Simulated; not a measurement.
Single point with PBE, no spin polarisation. Cutoff 420 eV, PAW datasets, 8×8×8 Γ-centred k mesh, fermi-dirac filling (width 0.0321 eV).

Computed maps in the lattice plane spanned by a (left to right, 4.87 Å, 15 points from zero) and b (bottom to top, 6.24 Å, 19 points from zero), 67° apart, at height 0.750 along c. The fields are smooth PAW ones with compensation charges, not the true ones near nuclei.

Valence density. Digits on a logarithmic scale: 0 up to 0.03 e/Å³, each further digit a factor of 1.6, 9 from 1.3 e/Å³ up:
```
554444555544445
787643344443456
999864333333458
999986432222368
999998532222358
999998632222247
799998642222235
578887532222223
345666432222222
233444332222222
233444332222222
234455443322222
334566654432222
345678876543222
345689997643322
334689999754332
334579999864332
333457999764433
333445677654433
```

Q: The cell is LaGe. Which atoms lie within 0.2 Å of this plane, and where (fractions of a and b)?

A: La at (0.14, 0.72), Ge at (0.43, 0.14). The whole cell:
```
La Ge
1.0
     4.86516    0.00000    0.00000
     2.43258   -5.74753    0.00000
     0.00000    0.00000   -4.21856
La Ge
2 2
Direct
  0.13800 0.72400 0.75000
  0.86200 0.27600 0.25000
  0.43000 0.14000 0.75000
  0.57000 0.86000 0.25000
```

Origin: a known structure type with other elements, at an estimated volume, so it need not be a known compound. Caveats: f levels without a U or exact exchange are poorly placed.

The run behind this (4 atoms in its input) took 55 s (wall time) on one thread (processor not recorded). The program was a development build.
